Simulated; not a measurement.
An ordered 4-atom cell of Ge2TeSe on the rocksalt lattice (R-3m) at its r2SCAN geometry. One HSE06 run serves as the base. The settings are then varied one at a time, some on purpose to values that make no sense. Doubtful ones may also carry a cap on iterations. All numbers are computed, and spin polarisation is off unless an edit sets a moment.

Base input:
```yaml
crystal:
  lattice:
    - [2.0543391937, 1.1860732865, 6.6782109362]
    - [-2.0543391937, 1.1860732865, 6.6782109362]
    - [0.0, -2.372146573, 6.6782109362]
  atoms:
    - { symbol: Se, position: [1.0, 0.0, 0.0] }
    - { symbol: Te, position: [0.5, 0.5, 0.5] }
    - { symbol: Ge, position: [0.2552059458, 0.2552059458, 0.2552059458] }
    - { symbol: Ge, position: [0.7447940542, 0.7447940542, 0.7447940542] }
kpoints:
  mp_grid: { grid: [4, 4, 4] }
hamiltonian:
  xc: hse06
scf:
  occupations: { method: fixed }
  n_extra_bands: 5
output:
  forces: true
  stress: true
  eigenvalues: true
  write_density: true
  write_potential: true
  elf: true
  volumetric_format: npy
```

Base results:
```
Basis set: ecut = 420 eV, 1901 PW (Γ), FFT grids on a1−a2, a2, −a2+a3
Symmetry: 12 space group operations
Space group: R-3m (ITA 166)
k-points: 13 of 64
Exchange kernel: α = 0.2500, screened, ω = 0.2079 Å⁻¹, Wigner–Seitz truncation, v(0) = 1037.8982 eV·Å³, q-mesh 4×4×4
hybrid SCF converged: 2 outer / 14 inner (+5 warm-up)
Free energy (F): -21046.814347 eV
Fermi energy:    9.481420 eV
--- Forces (eV/Å), atoms counted from 1 ---
  atom   1  Se      0.00000      0.00000      0.00000
  atom   2  Te      0.00000      0.00000      0.00000
  atom   3  Ge      0.00000      0.00000    -0.03936
  atom   4  Ge      0.00000      0.00000      0.03936
--- Stress (GPa, compression-positive) ---
       -0.079617       0.000000       0.000000
        0.000000      -0.079617       0.000000
        0.000000       0.000000      -0.139963
  P = ⅓ Tr σ = -0.0997 GPa (-0.997 kbar)
--- Band table (eV; the first three rows and the last of 13) ---
  k-point 0: bands = […, 6.6724, 6.6724, 7.0988, 7.8475, 7.8475, 9.4547, 10.0932, 10.0984, 10.0984, 13.8708, …]
  k-point 1: bands = […, 4.1043, 5.9631, 6.5913, 6.8463, 7.2613, 8.5542, 10.7319, 11.7557, 12.3569, 13.3980, …]
  k-point 2: bands = […, 4.3610, 4.5796, 5.4483, 6.2266, 6.4574, 6.5386, 12.7902, 13.1236, 13.1300, 13.2307, …]
  k-point 12: bands = […, 6.6499, 6.6499, 7.6917, 7.6917, 8.2066, 8.5217, 11.5869, 11.5869, 11.6723, 11.6723, …]
```
The gap over this mesh is 0.549 eV.

Run as `dft run input.yaml --threads 4 --pin off --max-ram 3686MiB --backend cpu --events-out ev --progress --plain --runs-dir out`.

Q: What happens with this change?
```yaml
hamiltonian:
  xc: { exchange: pbe, correlation: pbe, exx: { coeff: 1.0, omega: 0.5 } }
```

A: That is 100 % exact exchange, screened with ω = 0.5 1/Å, against HSE06's 25 % screened at 0.208 1/Å. The mean stress moves by -1.9 GPa and the gap on the mesh by +0.045 eV (to 0.594). Totals of different functionals aren't comparable.
Lines that differ from the base's log, and the results:
```
Basis set: ecut = 420 eV, 1901 PW (Γ), FFT grids on a1−a3, a2−a3, a3
Exchange kernel: α = 1.0000, screened, ω = 0.5000 Å⁻¹, Wigner–Seitz truncation, v(0) = 180.9513 eV·Å³, q-mesh 4×4×4
hybrid SCF converged: 4 outer / 22 inner (+6 warm-up)
Free energy (F): -21069.296208 eV
Fermi energy:    9.545725 eV
--- Forces (eV/Å), atoms counted from 1 ---
  atom   1  Se      0.00000      0.00000      0.00000
  atom   2  Te      0.00000      0.00000      0.00000
  atom   3  Ge      0.00000      0.00000    -0.06628
  atom   4  Ge      0.00000      0.00000      0.06628
--- Stress (GPa, compression-positive) ---
       -1.984274       0.000000       0.000000
        0.000000      -1.984274       0.000000
        0.000000       0.000000      -2.051299
  P = ⅓ Tr σ = -2.0066 GPa (-20.066 kbar)
```

Q: These lines are set or replaced. What follows?
```yaml
hamiltonian:
  xc: hf
```

A: The mean stress moves by +8.5 GPa and the gap on the mesh by +3.728 eV (to 4.276). It's another functional on the same cell, so totals aren't comparable.
Lines that differ from the base's log, and the results:
```
Basis set: ecut = 420 eV, 1901 PW (Γ), FFT grids on a1−a3, a2−a3, a3
hybrid SCF converged: 4 outer / 25 inner (+6 warm-up)
Free energy (F): -20858.943250 eV
Fermi energy:    9.074771 eV
--- Forces (eV/Å), atoms counted from 1 ---
  atom   1  Se      0.00000      0.00000      0.00000
  atom   2  Te      0.00000      0.00000      0.00000
  atom   3  Ge      0.00000      0.00000    -0.07945
  atom   4  Ge      0.00000      0.00000      0.07945
--- Stress (GPa, compression-positive) ---
        8.442620       0.000000       0.000000
        0.000000       8.442620       0.000000
        0.000000       0.000000       8.405965
  P = ⅓ Tr σ = 8.4304 GPa (84.304 kbar)
--- Band table (eV; the first three rows and the last of 13) ---
  k-point 0: bands = […, 4.8397, 4.8397, 5.4250, 6.4809, 6.4809, 8.9538, 13.4197, 13.4197, 13.8613, 18.4418, …]
  k-point 1: bands = […, 1.6635, 4.0059, 4.8710, 5.3169, 6.2745, 7.7218, 14.3006, 15.3751, 16.3355, 17.6759, …]
  k-point 2: bands = […, 1.9790, 2.3682, 3.3542, 4.4970, 5.0794, 5.1201, 16.7501, 17.2216, 17.2953, 17.4353, …]
  k-point 12: bands = […, 4.8317, 4.8317, 6.3587, 6.3587, 7.6897, 7.7817, 15.3323, 15.3323, 15.3529, 15.3529, …]
```

No spin-orbit coupling is included; it can move band edges with weight on the heavy atoms by tenths of an eV.

The program warns that its thresholds are loose for a hybrid's stress.

Timing: 3 timed runs behind this (inputs of 4 atoms) took 87 to 94 s of wall time each, on 4 threads (processor not recorded). Among them: HSE06 single point, 91 s. The program was a development build.
